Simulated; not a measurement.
All numbers below come from an electronic-structure code, DFT PBE, scalar-relativistic, plane waves, PAW. Each cell gets a short relaxation within its symmetry: 420 eV, a coarse mesh through Γ, smearing of 0.2 eV, at most 16 steps to 0.08 eV/Å and 0.8 GPa. No spin polarisation. Energies are free energies per atom, good to about 0.1 eV/atom between metallic cells, end volumes are rough, and groups of ends are read at 0.1 Å.

These relaxed cells of In₇W both derive from the fcc lattice, more or less distorted, and differ in how In and W are arranged on its sites.

Cell 1.

```xyz
8
Lattice="3.1627 0.0000 0.0000 0.0000 3.1627 0.0000 0.0000 0.0000 19.6686" Properties=species:S:1:pos:R:3 pbc="T T T"
In    1.5813    1.5813    1.9857
In    1.5813    1.5813   17.6829
In    0.0000    0.0000   15.1503
In    1.5813    1.5813   12.4398
In    0.0000    0.0000    4.5183
In    1.5813    1.5813    7.2288
In    0.0000    0.0000    9.8343
W     0.0000    0.0000    0.0000
```

Cell 2.

```xyz
8
Lattice="0.0000 4.5350 4.5350 4.5350 0.0000 4.5350 4.5350 4.5350 0.0000" Properties=species:S:1:pos:R:3 pbc="T T T"
In    4.5350    2.2675    2.2675
In    2.2675    2.2675    4.5350
In    4.5350    4.5350    4.5350
In    0.0000    2.2675    2.2675
In    2.2675    0.0000    2.2675
In    2.2675    2.2675    0.0000
In    2.2675    4.5350    2.2675
W     0.0000    0.0000    0.0000
```

Question: Which of the two orders is favoured, and by what margin per atom?

Answer: Cell 1 (P4/mmm) is lower; cell 2 (Fm-3m) lies about 0.13 eV/atom higher. Cell 1, 24.6 Å³/atom: around In on a site of symmetry 4mm lie 4 W at 2.99 Å, 4 In at 3.16 Å and 4 In at 3.38 Å; around In on a second site of symmetry 4mm lie 4 In at 3.16 Å and 8 In at 3.38–3.51 Å; around In on a third site of symmetry 4mm lie 4 In at 3.16 Å and 8 In at 3.43–3.51 Å; W is surrounded by 8 In at 2.99 Å and 4 W at 3.16 Å; 1 more site not described. Cell 2, 23.3 Å³/atom: In on a site of symmetry mmm has 10 In at 3.21 Å and 2 W at 3.21 Å; In on a site of symmetry m-3m is surrounded by 12 In at 3.21 Å; W is surrounded by 12 In at 3.21 Å. Another cell of the search lies lower still, by about 0.17 eV/atom.

These runs have no spin–orbit coupling, which can matter for W. Cells relaxed within their symmetry can be saddle points. Other orderings may lie lower.

Of two of the runs behind this (PBE cell relaxation; inputs of 8 atoms), the shorter took 6.9 s of wall time and the longer 21 s, on one thread of Intel Xeon Platinum 8488C (Sapphire Rapids). Launch command: `dft run input.yaml --threads 1 --pin off --max-ram 2560MiB --backend cpu --events-out ev --progress --plain --runs-dir out`. The hosts were shared, so the times are rough. The program was a development build.
